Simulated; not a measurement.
input.yaml

```yaml
crystal:
  lattice:
    - [3.67797968, 0.0, 0.0]
    - [-1.83898984, 3.1852238375, 0.0]
    - [0.0, 0.0, 5.8411324371]
  atoms:
    - { symbol: Gd, position: [0.3333333333, 0.6666666667, 0.25], spin: 7.19, spin_axis: [0, 0, 1] }
    - { symbol: Gd, position: [0.6666666667, 0.3333333333, 0.75], spin: -7.19, spin_axis: [0, 0, 1] }
hamiltonian:
  xc: blyp
  pseudopotentials:
    kind: paw_fr
    paw:
      Gd: "pseudopotentials/Gd.paw"
basis:
  ecutwfc: 420
  fft_grid_basis: typed
kpoints:
  mp_grid: { grid: [10, 10, 6], shift: [0, 0, 0] }
magnetization:
  noncollinear: true
  spin_orbit: true
scf:
  occupations: { method: fermi_dirac, width: 0.05 }
```

Output

```
band count auto-derived: 60, from the close of a first SCF at 44 (N_el = 36.0; filled up to band 36; 44 by the electrons, moments and atoms)
Engine: dft, x86_64-unknown-linux-gnu
Pseudopotentials: kind: paw_fr
Pseudopotential: Gd, paw_fr, valence charge 18, recommended cutoff 420 eV (normal) 
Functional definition: BLYP
  parameter beta = 0.0042
  parameter a = 0.04918
  parameter b = 0.132
  parameter c = 0.2533
  parameter d = 0.349
  exchange = b88_x(beta = beta)
  correlation = lyp_c(a = a, b = b, c = c, d = d)
Crystal: 2 atoms, lattice volume = 68.430 Å³
Basis set: ecut = 420 eV, 1363 PW (Γ), exchange–correlation on 50×50×80 points (8 copies of the dense FFT grid, shifted against one another)
Bands: 44, of which v1, the nominal top of the filled ones, is band 36 counted from 1 (35 counted from 0)
Symmetry: 12 space group operations + 12 with time reversal
Magnetic group: BNS 194.266 (UNI 1496), of the structure as read, at distance tolerance 4.1e-5 Å
k-points: 88 of 600
Projection manifold: j_resolved (fully-relativistic pseudo-atomic orbitals)
Non-local potential: Gd, projectors of the file, l = 0: 3, l = 1: 4, l = 2: 4, l = 3: 6
PAW form: soft (Blöchl's): semilocal exchange-correlation on the pseudo side does not see the compensation charge
PAW frozen core: Gd, regenerated for the run's functional, and the local potential with it (the file was generated under x = pbe(κ = 0.804, μ = 0.2195149727645171), c = pbe(β = 0.06672455060314922))
PAW one-centre angular grid: Gd, 590 points (default); XC on its mesh's 2841 points in the sphere
Initial density: superposition of atomic densities (chi_scale 0.1, normalization cell)
Starting moments: Σ|m| = 14.38 μB on 2 of 2 sites
Initial wavefunctions: pseudopotential atomic-orbital guess
Functional: x = b88, c = lyp
SCF iter   1: F=—  HF=-18722.928648 eV  |F-HF|=—  |Δ(HF+E_count)|=         —  Δρ=4.85e-1  dr2=1.98e0  dr2_m=3.69e1  ethr=3.10e-3  |M|=1.46e-15 ∫|m|=1.50e1 μB  |m|>n=0.0e0 m-floor=1.5e-3 τ_xc=0.0e0  β_m=1.00  ⟨swp⟩=5.7  Hψ=20131  notcnv=0
spin=Noncollinear: Kerker preconditioning applied to the charge; magnetization (m_x, m_y, m_z) channels mix plain (no charge-response kernel on spin).
...
SCF 2 converged in 2 iterations: F = -18727.320428 eV  dr2 = 1.38e-8
SCF converged after 20 iterations (18 of them on 44 bands)
Stability not checked: this state was not tested for a lower state beside it, because this non-collinear magnet's GGA is evaluated by the locally collinear projection, under which the energy is not smooth in the magnetisation (locally_collinear_gga; see scf.lower_state_search)
Magnetization: |M| = 0.0000 μB,  M = (+0.0000, +0.0000, -0.0000) μB
Absolute magnetization: 14.5662 μB (∫|m|, with the PAW one-centre terms)
  site 0: m = (-0.0000, -0.0000, +7.1369) μB, |m| = 7.1369 μB  (R = 1.49 Å)
  site 1: m = (+0.0000, +0.0000, -7.1369) μB, |m| = 7.1369 μB  (R = 1.49 Å)
Free energy (F): -18727.320428 eV
Harris-Foulkes:  -18727.320428 eV  (|F-HF|=2.27e-8)
Internal energy: -18727.286369 eV  (E = F + TS)
E sigma→0 (E₀):  -18727.303398 eV
Entropy (-TS):   -0.034060 eV (-17.030 meV/atom)
Fermi energy:    12.213809 eV
--- Per-component energies (eV) ---
  E_band       = -62.657730
  E_kinetic    = 802.395750
  E_local      = -4322.000961  (includes V_loc(G=0)·N_el)
  E_nonlocal   = 580.402549
  E_hartree    = 1788.875982
  E_xc         = -456.945872
  E_vxc        = -493.427827  (∫ρ·V_xc dr)
  E_paw        = -12970.144704  (= ΣΔE_a)
  E_vpaw       = -207.781616  (= ΣTr[D̂ρ^β])
  E_aug_tail   = 0.000000  (compensation charges beyond the density's cutoff)
  E_ewald      = -4150.138083
  E_core_change = 0.268971  (= ΣΔE_core)
  E_smearing   = -0.034060  (= −TS)
  E_closure    = -0.000000  (closes the sum)
  Σ components = -18727.320428   (vs F -18727.320428, Δ=0.00e0)
--- Band table (eV; the first three rows and the last of 88) ---
  k-point 0: bands = ["-32.8385", "-32.8385", "-29.9047", "-29.9047", "-12.7535", "-12.7535", "-12.0852", "-12.0852", "-8.8292", "-8.8292", "-8.0476", "-8.0476", "-7.3319", "-7.3319", "-6.6666", "-6.6666", "7.4758", "7.4758", "7.5955", "7.5955", "7.7233", "7.7233", "7.7583", "7.7583", "7.8077", "7.8077", "7.9412", "7.9412", "8.0302", "8.0302", "8.1484", "8.1484", "10.3522", "10.3522", "12.4882", "12.4882", "12.5898", "12.5898", "12.6961", "12.6961", "12.7773", "12.7773", "12.9437", "12.9437", "12.9685", "12.9685", "13.1648", "13.1648", "13.7363", "13.7363", "13.8795", "13.8795", "13.9357", "13.9357", "14.2637", "14.2637", "14.7769", "14.7769", "15.0228", "15.0228"]
  k-point 1: bands = ["-32.8384", "-32.8384", "-29.9049", "-29.9049", "-12.7496", "-12.7496", "-12.0875", "-12.0875", "-8.8289", "-8.8289", "-8.0241", "-8.0241", "-7.3647", "-7.3647", "-6.6671", "-6.6671", "7.4768", "7.4768", "7.5962", "7.5962", "7.7233", "7.7233", "7.8060", "7.8060", "7.9412", "7.9412", "7.9478", "7.9478", "8.0309", "8.0309", "8.1490", "8.1490", "10.2841", "10.2841", "12.4809", "12.4809", "12.5957", "12.5957", "12.6531", "12.6531", "12.7843", "12.7843", "12.9601", "12.9601", "12.9797", "12.9797", "13.1623", "13.1623", "13.6310", "13.6310", "13.6481", "13.6481", "13.8292", "13.8292", "14.1372", "14.1372", "14.5769", "14.5769", "14.7378", "14.7378"]
  k-point 2: bands = ["-32.8383", "-32.8383", "-29.9052", "-29.9052", "-12.7417", "-12.7417", "-12.0922", "-12.0922", "-8.8282", "-8.8282", "-7.9685", "-7.9685", "-7.4388", "-7.4388", "-6.6681", "-6.6681", "7.4779", "7.4779", "7.5974", "7.5974", "7.7232", "7.7232", "7.8027", "7.8027", "7.9412", "7.9412", "8.0322", "8.0322", "8.1484", "8.1484", "8.4692", "8.4692", "9.9673", "9.9673", "12.4488", "12.4488", "12.5372", "12.5372", "12.6080", "12.6080", "12.8007", "12.8007", "12.9948", "12.9948", "12.9973", "12.9973", "13.1598", "13.1598", "13.3613", "13.3613", "13.5260", "13.5260", "13.7037", "13.7037", "13.8209", "13.8209", "14.2861", "14.2861", "14.4142", "14.4142"]
  k-point 87: bands = ["-32.8026", "-32.8026", "-29.8602", "-29.8602", "-12.9202", "-12.9202", "-12.1512", "-12.1512", "-9.1819", "-9.1819", "-8.1437", "-8.1437", "-7.4525", "-7.4525", "-7.0634", "-7.0634", "7.4798", "7.4798", "7.6084", "7.6084", "7.6931", "7.6931", "7.8498", "7.8498", "7.9004", "7.9004", "8.0356", "8.0356", "8.1450", "8.1450", "11.5212", "11.5212", "11.5282", "11.5282", "12.0386", "12.0386", "12.2327", "12.2327", "12.3715", "12.3715", "12.5567", "12.5567", "12.7625", "12.7625", "12.8828", "12.8828", "12.9286", "12.9286", "13.0692", "13.0692", "13.1516", "13.1516", "13.2203", "13.2203", "13.5189", "13.5189", "14.9453", "14.9453", "15.3165", "15.3165"]
```

With an open f shell the SCF can settle in more than one state.

The run behind this (2 atoms in its input) took 50 s (wall time) on 4 threads (processor not recorded). The program was a development build.
